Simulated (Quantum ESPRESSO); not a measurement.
Input of a Quantum ESPRESSO 7.5 run:

The input run.py:

```python
import numpy as np
from ase.calculators.espresso import Espresso, EspressoProfile
from ase import Atoms

atoms = Atoms(['Ag', 'Au'],
              cell=[[3.05738032, 0.0, 0.0], [0.0, 3.05738032, 0.0], [0.0, 0.0, 4.29529298]],
              scaled_positions=[[0.0, 0.0, 0.0], [0.5, 0.5, 0.5]],
              pbc=True)

input_data = {
    'control': {'calculation': 'scf', 'prefix': 'pwscf', 'outdir': './tmp', 'tprnfor': True, 'tstress': True, 'disk_io': 'low'},
    'system': {'ecutwfc': 45.0, 'ecutrho': 360.0, 'nbnd': 22, 'input_dft': 'blyp', 'occupations': 'smearing', 'smearing': 'gaussian', 'degauss': 0.00367493, 'vdw_corr': 'grimme-d3', 'dftd3_version': 6},
    'electrons': {'conv_thr': 4e-10, 'electron_maxstep': 120, 'mixing_beta': 0.5},
}
pseudopotentials = {'Au': 'au_lda_v1.uspp.F.UPF', 'Ag': 'ag_lda_v1.4.uspp.F.UPF'}
profile = EspressoProfile(command='pw.x', pseudo_dir='pseudo')
dft = Espresso(profile=profile, input_data=input_data, pseudopotentials=pseudopotentials, kpts=(6, 6, 4), koffset=(0, 0, 0))
atoms.calc = dft

from ase.optimize import LBFGS
from ase.filters import FrechetCellFilter
done = LBFGS(FrechetCellFilter(atoms), trajectory='opt.traj').run(fmax=0.02, steps=30)
print('converged', done)
print('cell (A)', np.round(atoms.cell.cellpar(), 5))
print(f'energy {atoms.get_potential_energy():.8f} eV')
print('forces (eV/A)')
print(np.round(atoms.get_forces(), 6))
print('stress (eV/A^3, Voigt)')
print(np.round(atoms.get_stress(), 8))
print(f'Fermi level {dft.get_fermi_level():.4f} eV')
```

Potentials or basis: GBRV 1.5 LDA.

Command:

```sh
$ OMP_NUM_THREADS=1 python run.py
```

(1) Estimate the space group after relaxing (to 0.05 Å).

(2) What does it give for the band gap on the k mesh?

(3) Predict the relaxed cell.

Answers

(1) P4/mmm (No. 123).

(2) none (metal or under the smearing width).

(3) a = 2.921 Å, b = 2.921 Å, c = 4.068 Å, α = 90.00°, β = 90.00°, γ = 90.00°.

Caveat: the k mesh is coarse (spacing up to 0.37 Å⁻¹), so the values aren't converged; the potentials were made for another functional, which shifts forces and pressure.

Timing: the Quantum ESPRESSO run behind this (2 atoms in its input) needed 2.1 min (wall time) on one thread of AMD EPYC 9R14 (Zen 4). The host was shared with other jobs, which can slow a run.
